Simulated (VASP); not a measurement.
A run of VASP 6.6.1 is set up as follows.

INCAR

```
PREC = Accurate
ENCUT = 520
EDIFF = 1E-6
ISMEAR = -1
SIGMA = 0.02
LREAL = F
LASPH = T
NELM = 100
ALGO = Fast
ISIF = 2
LWAVE = F
LCHARG = F
GGA = PE
NBANDS = 28
```

KPOINTS

```
regular mesh
0
Gamma
  6 6 6
```

POSCAR

```
BaZrS3
1.0
    5.1575641845      0.0000000000      0.0000000000
    0.0000000000      5.1575641845      0.0000000000
    0.0000000000      0.0000000000      5.1575641845
Ba Zr S
1 1 3
Direct
    0.0000000000      0.0000000000      0.0000000000
    0.5000000000      0.5000000000      0.5000000000
    0.5000000000      0.5000000000      0.0000000000
    0.5000000000      0.0000000000      0.5000000000
    0.0000000000      0.5000000000      0.5000000000
```

Potentials or basis: VASP PAW PBE potentials, release 64 (Ba_sv, Zr_sv, S).

Run with:

```sh
$ cat potpaw_PBE.64/Ba_sv/POTCAR potpaw_PBE.64/Zr_sv/POTCAR potpaw_PBE.64/S/POTCAR > POTCAR
$ mpirun -np 1 vasp_std > vasp.out
```

Question: What does it give for the pressure?

Answer: -4.1 GPa.

Question: Estimate the band gap on the k mesh.

Answer: 0.59 eV, indirect (least direct gap 1.01 eV).

Caveat: spin-orbit coupling is left out, which moves the levels of the heavy elements. A k mesh can miss the band edges.

The PBE single point behind this (5 atoms in its input) took 4.6 min (wall time) on one MPI rank of Intel Xeon Platinum 8375C (Ice Lake). The host was shared with other jobs, which can slow a run.
